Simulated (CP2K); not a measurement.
**CsI at PBE/SZV: moving one setting at a time**

Aim: start from a run with usual settings and see what each changed setting does to the results.

Program: CP2K 2026.2. Level of theory: PBE/SZV, atoms fixed, no spin polarisation. These are calculated values, not measurements.

## Step 1: The structure to begin with

The structure is cubic, space group Pm-3m (No. 221). The conventional cell has a = 4.608 Å, b = 4.608 Å, c = 4.608 Å, α = 90.00°, β = 90.00°, γ = 90.00°. Cs (site symmetry m-3m) has 8 I at 3.99 Å as nearest neighbours. I (site symmetry m-3m) has 8 Cs at 3.99 Å as nearest neighbours.

Coordinates:

```xyz
2
Lattice="4.6081 0.0000 0.0000 0.0000 4.6081 0.0000 0.0000 0.0000 4.6081" Properties=species:S:1:pos:R:3 pbc="T T T"
Cs    0.0000    0.0000    0.0000
I     2.3041    2.3041    2.3041
```

The structure type (CsCl) is imposed and need not be the compound's stable one.

## Step 2: The reference run

A small atomic basis brings errors of its own in gap and pressure, and the grid adds noise to the pressure.

Contents of run.inp:

```
&GLOBAL
 PROJECT run
 RUN_TYPE ENERGY_FORCE
 PRINT_LEVEL LOW
&END GLOBAL
&FORCE_EVAL
 METHOD QS
 STRESS_TENSOR ANALYTICAL
 &DFT
  BASIS_SET_FILE_NAME BASIS_MOLOPT
  POTENTIAL_FILE_NAME GTH_POTENTIALS
  &QS
   EXTRAPOLATION USE_GUESS
  &END QS
  &MGRID
   CUTOFF 350
   REL_CUTOFF 50
  &END MGRID
  &XC
   &XC_FUNCTIONAL PBE
   &END XC_FUNCTIONAL
  &END XC
  &KPOINTS
   SCHEME MONKHORST-PACK 5 5 5
   SYMMETRY F
   FULL_GRID F
  &END KPOINTS
  &SCF
   ADDED_MOS 8
   EPS_SCF 1e-6
   MAX_SCF 80
   &DIAGONALIZATION
   &END DIAGONALIZATION
   &MIXING
    METHOD BROYDEN_MIXING
    ALPHA 0.3
   &END MIXING
   &SMEAR
    METHOD FERMI_DIRAC
    ELECTRONIC_TEMPERATURE [K] 232
   &END SMEAR
   &PRINT
    &ITERATION_INFO
    &END ITERATION_INFO
   &END PRINT
  &END SCF
  &PRINT
   &BAND_STRUCTURE
    FILE_NAME bands.bs
    ADDED_MOS 6
    &KPOINT_SET
     UNITS B_VECTOR
     SPECIAL_POINT 0.00000000 0.00000000 0.00000000
     NPOINTS 0
    &END KPOINT_SET
    &KPOINT_SET
     UNITS B_VECTOR
     SPECIAL_POINT 0.00000000 0.50000000 0.00000000
     NPOINTS 0
    &END KPOINT_SET
    &KPOINT_SET
     UNITS B_VECTOR
     SPECIAL_POINT 0.50000000 0.50000000 0.00000000
     NPOINTS 0
    &END KPOINT_SET
    &KPOINT_SET
     UNITS B_VECTOR
     SPECIAL_POINT 0.50000000 0.50000000 0.50000000
     NPOINTS 0
    &END KPOINT_SET
    &KPOINT_SET
     UNITS B_VECTOR
     SPECIAL_POINT 0.00000000 0.50000000 0.50000000
     NPOINTS 0
    &END KPOINT_SET
   &END BAND_STRUCTURE
  &END PRINT
 &END DFT
 &SUBSYS
  &CELL
   A 4.60813963 0.00000000 0.00000000
   B 0.00000000 4.60813963 0.00000000
   C 0.00000000 -0.00000000 4.60813963
  &END CELL
  &COORD
   SCALED
   Cs -0.00000000 -0.00000000 0.00000000
   I 0.50000000 0.50000000 0.50000000
  &END COORD
  &KIND Cs
   BASIS_SET SZV-MOLOPT-SR-GTH
   POTENTIAL GTH-PBE
  &END KIND
  &KIND I
   BASIS_SET SZV-MOLOPT-SR-GTH
   POTENTIAL GTH-PBE
  &END KIND
 &END SUBSYS
 &PRINT
  &STRESS_TENSOR
  &END STRESS_TENSOR
  &FORCES
  &END FORCES
 &END PRINT
&END FORCE_EVAL
```

On the command line:

```sh
$ cp2k.psmp -i run.inp
```

Output, cut to the lines that bear on the results:

```text
[...]
 CP2K| version string:                                       CP2K version 2026.2
[...]
                             - Atoms:                                          2
[...]
                             - Spherical basis functions:                      9
[...]
 Number of electrons:                                                         16
[...]
     1 NoMix/Diag. 0.30E+00    0.1     0.76006448       -31.7326996213 -3.17E+01
[...]
    10 Broy./Diag. 0.30E+00    0.2     0.00000004       -31.6658127935 -7.60E-07
  *** SCF run converged in    10 steps ***
[...]
  Overlap energy of the core charge distribution:               0.00000000000000
  Self energy of the core charge distribution:                -66.99751304629606
  Core Hamiltonian energy:                                     13.74599534531069
  Hartree energy:                                              27.20068269301029
  Exchange-correlation energy:                                 -5.61497778551827
  Electronic entropic energy:                                  -0.00000000000000
  Fermi energy:                                                 0.18762768905370
  Total energy:                                               -31.66581279349335
  Total energy (extrapolated to T->0):                        -31.66581279349335
[...]
 ENERGY| Total FORCE_EVAL ( QS ) energy [hartree]            -31.665813578045675
 FORCES| Atomic forces [hartree/bohr]
 FORCES|   Atom     x               y               z               |f|
 FORCES|      1  1.22894111E-10  1.22895213E-10  1.22892094E-10   2.12858316E-10
 FORCES|      2  5.42091766E-11  5.42084332E-11  5.42061289E-11   9.38908593E-11
 FORCES| Sum     1.77103288E-10  1.77103646E-10  1.77098223E-10
 FORCES| Total atomic force                                       3.06749176E-10
 STRESS| Analytical stress tensor [bar]
 STRESS|                        x                   y                   z
 STRESS|      x        2.18381855726E+04   6.35813926757E-05   6.35812758551E-05
 STRESS|      y        6.35813926757E-05   2.18381855726E+04   6.35811483066E-05
 STRESS|      z        6.35812758551E-05   6.35811483066E-05   2.18381855726E+04
 STRESS| 1/3 Trace                                             2.18381855726E+04
 STRESS| Determinant                                           1.04147693525E+13
[...]
```

It took 2.2 s on 2 threads of Arm Neoverse V2, shared host; peak memory 0.22 GiB.

Gap 3.37 eV; pressure 2.2 GPa.

## Step 3: Change: CUTOFF = 1000

run.inp, as its differences from that of step 2:

```diff
@@ -15,3 +15,3 @@
   &MGRID
-   CUTOFF 350
+   CUTOFF 1000
    REL_CUTOFF 50
```

On the command line:

```sh
$ cp2k.psmp -i run.inp
```

Output, cut to the lines that bear on the results:

```text
[...]
 CP2K| version string:                                       CP2K version 2026.2
[...]
                             - Atoms:                                          2
[...]
                             - Spherical basis functions:                      9
[...]
 Number of electrons:                                                         16
[...]
     1 NoMix/Diag. 0.30E+00    0.4     0.76006963       -31.7326997329 -3.17E+01
[...]
    10 Broy./Diag. 0.30E+00    0.5     0.00000004       -31.6658128716 -7.60E-07
  *** SCF run converged in    10 steps ***
[...]
  Overlap energy of the core charge distribution:               0.00000000000000
  Self energy of the core charge distribution:                -66.99751304629606
  Core Hamiltonian energy:                                     13.74599676718450
  Hartree energy:                                              27.20068163139841
  Exchange-correlation energy:                                 -5.61497822387207
  Electronic entropic energy:                                  -0.00000000000000
  Fermi energy:                                                 0.18762985102208
  Total energy:                                               -31.66581287158522
  Total energy (extrapolated to T->0):                        -31.66581287158522
[...]
 ENERGY| Total FORCE_EVAL ( QS ) energy [hartree]            -31.665813640644036
 FORCES| Atomic forces [hartree/bohr]
 FORCES|   Atom     x               y               z               |f|
 FORCES|      1  1.22622077E-10  1.22625502E-10  1.22619375E-10   2.12388084E-10
 FORCES|      2  5.72768345E-11  5.72783773E-11  5.72744477E-11   9.92059002E-11
 FORCES| Sum     1.79898911E-10  1.79903879E-10  1.79893822E-10
 FORCES| Total atomic force                                       3.11593984E-10
 STRESS| Analytical stress tensor [bar]
 STRESS|                        x                   y                   z
 STRESS|      x        2.18383133616E+04   6.63289793506E-05   6.63287698145E-05
 STRESS|      y        6.63289793506E-05   2.18383133616E+04   6.63295747573E-05
 STRESS|      z        6.63287698145E-05   6.63295747573E-05   2.18383133616E+04
 STRESS| 1/3 Trace                                             2.18383133616E+04
 STRESS| Determinant                                           1.04149521837E+13
[...]
```

Wall time 5.8 s (2 threads of Arm Neoverse V2, shared host); peak memory 0.53 GiB.

Against the reference run the gap moves by 0.00 eV and the energy by 0.0 meV/atom.

## Step 4: Change: ALPHA = 0.6

run.inp, as its differences from that of step 3:

```diff
@@ -15,3 +15,3 @@
   &MGRID
-   CUTOFF 1000
+   CUTOFF 350
    REL_CUTOFF 50
@@ -35,3 +35,3 @@
     METHOD BROYDEN_MIXING
-    ALPHA 0.3
+    ALPHA 0.6
    &END MIXING
```

On the command line:

```sh
$ cp2k.psmp -i run.inp
```

Output, cut to the lines that bear on the results:

```text
[...]
 CP2K| version string:                                       CP2K version 2026.2
[...]
                             - Atoms:                                          2
[...]
                             - Spherical basis functions:                      9
[...]
 Number of electrons:                                                         16
[...]
     1 NoMix/Diag. 0.60E+00    0.1     0.76006448       -31.7326996213 -3.17E+01
[...]
     8 Broy./Diag. 0.60E+00    0.2     0.00000070       -31.6658135367 -8.78E-07
  *** SCF run converged in     8 steps ***
[...]
  Overlap energy of the core charge distribution:               0.00000000000000
  Self energy of the core charge distribution:                -66.99751304629606
  Core Hamiltonian energy:                                     13.74599524202412
  Hartree energy:                                              27.20068201686013
  Exchange-correlation energy:                                 -5.61497774930974
  Electronic entropic energy:                                  -0.00000000000000
  Fermi energy:                                                 0.18762769657329
  Total energy:                                               -31.66581353672155
  Total energy (extrapolated to T->0):                        -31.66581353672155
[...]
 ENERGY| Total FORCE_EVAL ( QS ) energy [hartree]            -31.665813578045697
 FORCES| Atomic forces [hartree/bohr]
 FORCES|   Atom     x               y               z               |f|
 FORCES|      1  1.22893305E-10  1.22893112E-10  1.22895983E-10   2.12858883E-10
 FORCES|      2  5.42086218E-11  5.42095252E-11  5.42079542E-11   9.38922233E-11
 FORCES| Sum     1.77101927E-10  1.77102637E-10  1.77103938E-10
 FORCES| Total atomic force                                       3.06751107E-10
 STRESS| Analytical stress tensor [bar]
 STRESS|                        x                   y                   z
 STRESS|      x        2.18381866131E+04   6.35812605278E-05   6.35812085452E-05
 STRESS|      y        6.35812605278E-05   2.18381866131E+04   6.35811964788E-05
 STRESS|      z        6.35812085452E-05   6.35811964788E-05   2.18381866131E+04
 STRESS| 1/3 Trace                                             2.18381866131E+04
 STRESS| Determinant                                           1.04147708411E+13
[...]
```

Wall time 1.9 s (2 threads of Arm Neoverse V2, shared host); peak memory 0.22 GiB.

Against the reference run the gap moves by 0.00 eV and the energy by 0.0 meV/atom.

## Step 5: Change: XC_FUNCTIONAL = OLYP

run.inp, as its differences from that of step 4:

```diff
@@ -19,3 +19,3 @@
   &XC
-   &XC_FUNCTIONAL PBE
+   &XC_FUNCTIONAL OLYP
    &END XC_FUNCTIONAL
@@ -35,3 +35,3 @@
     METHOD BROYDEN_MIXING
-    ALPHA 0.6
+    ALPHA 0.3
    &END MIXING
```

On the command line:

```sh
$ cp2k.psmp -i run.inp
```

Output, cut to the lines that bear on the results:

```text
[...]
 CP2K| version string:                                       CP2K version 2026.2
[...]
                             - Atoms:                                          2
[...]
                             - Spherical basis functions:                      9
[...]
 Number of electrons:                                                         16
[...]
     1 NoMix/Diag. 0.30E+00    0.1     0.79679201       -31.6951207989 -3.17E+01
[...]
    10 Broy./Diag. 0.30E+00    0.2     0.00000008       -31.6466749304 -1.34E-06
  *** SCF run converged in    10 steps ***
[...]
  Overlap energy of the core charge distribution:               0.00000000000000
  Self energy of the core charge distribution:                -66.99751304629606
  Core Hamiltonian energy:                                     13.79710655419690
  Hartree energy:                                              27.16686245293567
  Exchange-correlation energy:                                 -5.61313089126173
  Electronic entropic energy:                                  -0.00000000000000
  Fermi energy:                                                 0.19554006928163
  Total energy:                                               -31.64667493042522
  Total energy (extrapolated to T->0):                        -31.64667493042522
[...]
 ENERGY| Total FORCE_EVAL ( QS ) energy [hartree]            -31.646675745402913
 FORCES| Atomic forces [hartree/bohr]
 FORCES|   Atom     x               y               z               |f|
 FORCES|      1  1.47583578E-10  1.47583482E-10  1.47580013E-10   2.55620142E-10
 FORCES|      2  9.15547519E-11  9.15548507E-11  9.15509897E-11   1.58575367E-10
 FORCES| Sum     2.39138330E-10  2.39138333E-10  2.39131003E-10
 FORCES| Total atomic force                                       4.14195509E-10
 STRESS| Analytical stress tensor [bar]
 STRESS|                        x                   y                   z
 STRESS|      x        4.11826351791E+04   5.58028421190E-05   5.58028016387E-05
 STRESS|      y        5.58028421190E-05   4.11826351792E+04   5.58022198479E-05
 STRESS|      z        5.58028016387E-05   5.58022198479E-05   4.11826351791E+04
 STRESS| 1/3 Trace                                             4.11826351791E+04
 STRESS| Determinant                                           6.98461380402E+13
[...]
```

Run time: 2.1 s. Hardware: 2 threads of Arm Neoverse V2, shared host; peak memory 0.22 GiB.

Totals of another method or basis aren't compared here.

(Continued in part 2 of 2.)
